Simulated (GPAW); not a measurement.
TePd in GPAW: convergence with convergence criteria

Crystal: TePd.

```
Pd Te
1.0
     3.63109    0.00000    0.00000
     0.00000    3.63109    0.00000
     0.00000    0.00000    3.63109
Pd Te
1 1
Cartesian
  0.0000 0.0000 0.0000
  1.8155 1.8155 1.8155
```

Measurements of this composition are mostly on another form, of space group No. 194.

* Program: GPAW 26.7.0
* Task: convergence study
* Functional: PBE
* Potentials or basis: GPAW PAW data sets (gpaw-data 1.2.1)
* Cutoff: 600 eV
* Basis: pw
* k mesh: 7 × 7 × 7
* Occupations: fermi-dirac, width 0.05 eV
* Spin: no spin polarisation

These are the settings of the first run; the series varies convergence criteria, with any setting tied to it.

Hardware: 1 thread of Arm Neoverse V2 (shared host).

| convergence criteria | energy less the tightest run, at zero smearing (meV/atom) | SCF cycles | CPU time (s) | peak memory (GiB) |
| --- | --- | --- | --- | --- |
| density=0.001 energy=0.01 eigenstates=0.0001 | 0.00 | 8 | 11 | 0.15 |
| default | 0.00 | 9 | 12 | 0.15 |
| density=1e-05 energy=1e-05 | 0.00 | 10 | 13 | 0.15 |
| density=1e-05 forces=0.0001 | 0.00 | 11 | 14 | 0.15 |
| density=1e-06 energy=1e-06 eigenstates=1e-10 | 0.00 | 12 | 15 | 0.15 |

Against the tightest run, the energy stays within 1 meV/atom from density=0.001 energy=0.01 eigenstates=0.0001 on. The tightest run that finished is the yardstick and may itself not be fully converged.

The run has no spin-orbit coupling, so splittings on Te are missing.
